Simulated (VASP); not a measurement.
## VASP inputs for CdTe (wurtzite)

INCAR

```
NBANDS = 26
PREC = Accurate
IBRION = -1
LCHARG = .FALSE.
NSW = 0
LWAVE = .FALSE.
EDIFF = 1E-7
LASPH = .TRUE.
SIGMA = 0.01
ENCUT = 520
ISIF = 2
LREAL = .FALSE.
GGA = PS
ISMEAR = 0
NELM = 120
```

KPOINTS

```
KPOINTS created by Atomic Simulation Environment
0
Gamma
6 6 4
0 0 0
```

KPOINTS_OPT

```
special points
6
Reciprocal
0.0000000000 0.0000000000 0.0000000000 1
0.5000000000 0.0000000000 0.0000000000 1
0.3333333333 0.3333333333 0.0000000000 1
0.0000000000 0.0000000000 0.5000000000 1
0.5000000000 0.0000000000 0.5000000000 1
0.3333333333 0.3333333333 0.5000000000 1
```

POSCAR

```
Cd Te
 1.0000000000000000
     4.6341083779727574    0.0000000000000000   -0.0000000000000000
    -2.3170541889863787    4.0132555792147073    0.0000000000000000
    -0.0000000000000000    0.0000000000000000    7.5963141966926644
 Cd  Te
   2   2
Cartesian
  0.0000000000000001  2.6755037194764713  0.0020173601544245
  2.3170541889863787  1.3377518597382356  3.8001744585007566
  0.0000000000000001  2.6755037194764713  2.8466004636053253
  2.3170541889863787  1.3377518597382356  6.6447575619516570
```

VASP ran with the recommended PBE PAW datasets (36 valence electrons in the cell).

Estimate the main results of this run.

gap between bands v and c 0.59 eV; least direct gap 0.59 eV; pressure -1.1 GPa.

Band v is the last that the valence electrons fill when counted band by band, and c is the next. Levels in eV from the top of v:

```
point    v−1      v     c   c+1
    Γ   0.00   0.00  0.59  1.53
    M  -1.36  -0.74  2.39  2.56
    K  -1.87  -1.68  3.32  4.01
    A  -0.40  -0.40  1.90  1.90
    L  -1.31  -1.31  2.17  2.17
    H  -1.11  -1.11  2.80  2.80
```

Time and hardware: the PBEsol single point behind this (4 atoms in its input) took 87 s of wall time on one MPI rank of Intel Xeon Platinum 8488C. Launch command: `mpirun -np 1 vasp_std`. The host was shared, so the time is rough.
